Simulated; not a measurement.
Energy ranking of Al3H structures

Theory: DFT PBE, scalar-relativistic, plane waves, PAW. All cells share a 420 eV cutoff and Γ-centred k meshes spaced at most about 0.3 Å⁻¹ (about 0.25 or finer for metals, 2π included). No spin polarisation.

Energies over the elements count from the elements' standard structures at the same level (H₂ as a molecule), with no fitted energy shifts.

All energies are static (0 K, no zero-point motion). The comparison covers the computed candidates alone. The k mesh leaves some 4 meV/atom of noise in the energy of each metallic cell. With hydrogen, zero-point motion can shift formation energies by some tens of meV/atom.

Invented guesses were relaxed alike, and ends that match in structure were merged. ΔE counts from the first row. Coordination counts Al atoms around H (those within 1.25 times the shortest such distance or 1.15 times the sum of covalent radii; a plus sign parts nearer from farther groups; the shortest distance is added where it is long for a bond). The ends were matched against large subsets of the Crystallography Open Database and the Materials Project, so a missing match doesn't prove that a structure is unreported.

```
 #                                        reached from               type and space group  atoms  Å³/atom      coordination  ΔE (meV/atom)  gap on mesh (eV)  in databases
 1  a relaxed cell, shaken at random and relaxed again                      Pmmn (No. 59)      8     13.5               H 4              0              0.00      no match
 2  a relaxed cell, shaken at random and relaxed again                      Pma2 (No. 28)      8     15.5               H 2              3              0.00      no match
 3                                  ReO3 type (P6_322)                   P6_322 (No. 182)      8     13.1               H 6             53              0.00      no match
 4                                  Mg3Zn type (P-6m2)                    P-6m2 (No. 187)      4     13.4    H 6 from 2.2 Å             60              0.00      no match
 5                                         random cell                   P6/mmm (No. 191)      4     15.3               H 2            228              0.00      no match
 6                                  Li3Pd type (Fm-3m)       BiF3 (D0_3), Fm-3m (No. 225)      4     14.7  H 8+6 from 2.7 Å            255              0.00      no match
 7                                V3Sn type (P6_3/mmc)  Ni3Sn (D0_19), P6_3/mmc (No. 194)      8     14.7  H 6+6 from 2.6 Å            309              0.00      no match
 8                                  ZrAl3 type (Pm-3m)      Cu3Au (L1_2), Pm-3m (No. 221)      4     14.8   H 12 from 2.8 Å            322              0.00      no match
 9                                    A15 type (Pm-3n)               A15, Pm-3n (No. 223)      8     15.2   H 12 from 2.8 Å            373              0.00      no match
10                                         random cell                   P6/mmm (No. 191)      4     16.8   H 12 from 3.0 Å            557              0.00      no match
```

The first two are tied within the noise. The first: Space group Pmmn (No. 59), orthorhombic, a = 2.869 Å, b = 8.576 Å, c = 4.396 Å. Around Al on a site of symmetry m lies 1 H at 1.96 Å; Al on a site of symmetry mm2 is surrounded by 2 H at 1.93 Å; around H lie 4 Al at 1.93–1.96 Å. Its energy over the elements is +0.16 eV/atom. The separate elements lie lower, so it is unstable against them. An observed structure of this formula, if there is one, may be missing.

```
Al H
1.0
     2.86919    0.00000    0.00000
     0.00000    8.57647    0.00000
     0.00000    0.00000    4.39553
Al H
6 2
Cartesian
  1.4346 2.7645 1.1386
  0.0000 7.0527 3.2569
  0.0000 1.5238 3.2569
  1.4346 5.8120 1.1386
  0.0000 4.2882 3.6724
  1.4346 0.0000 0.7232
  0.0000 0.0000 2.0212
  1.4346 4.2882 2.3743
```

The second: Space group Pma2 (No. 28), orthorhombic, a = 5.660 Å, b = 4.645 Å, c = 4.718 Å. Al on a site of symmetry m is surrounded by 1 H at 1.81 Å and 7 Al at 2.76–2.83 Å; around Al on a second site of symmetry m lie 1 H at 1.79 Å, 7 Al at 2.73–2.87 Å and 1 H at 2.86 Å; Al on a site of symmetry 2 is surrounded by 10 Al at 2.73–2.83 Å; around H lie 2 Al at 1.79–1.81 Å. Counting Al atoms around H, the first has H 4 and the second has H 2. Shaken at random and relaxed again, row 10 falls into row 2, 0.55 eV/atom lower, so it is a saddle point or a shallow minimum. Shaken at random and relaxed again, row 5 falls into row 1, 228 meV/atom lower, so it is a saddle point or a shallow minimum. Cells without such a test can be saddle points.

```xyz
8
Lattice="5.6604 0.0000 0.0000 0.0000 4.6450 0.0000 0.0000 0.0000 4.7184" Properties=species:S:1:pos:R:3 pbc="T T T"
Al    4.2453    2.3256    1.9824
Al    1.4151    2.3195    1.9824
Al    4.2453    4.4085    0.0720
Al    1.4151    0.2365    0.0720
Al    0.0000    0.0000    2.4644
Al    2.8302    0.0000    2.4644
H     1.4151    2.0246    0.2002
H     4.2453    2.6205    0.2002
```
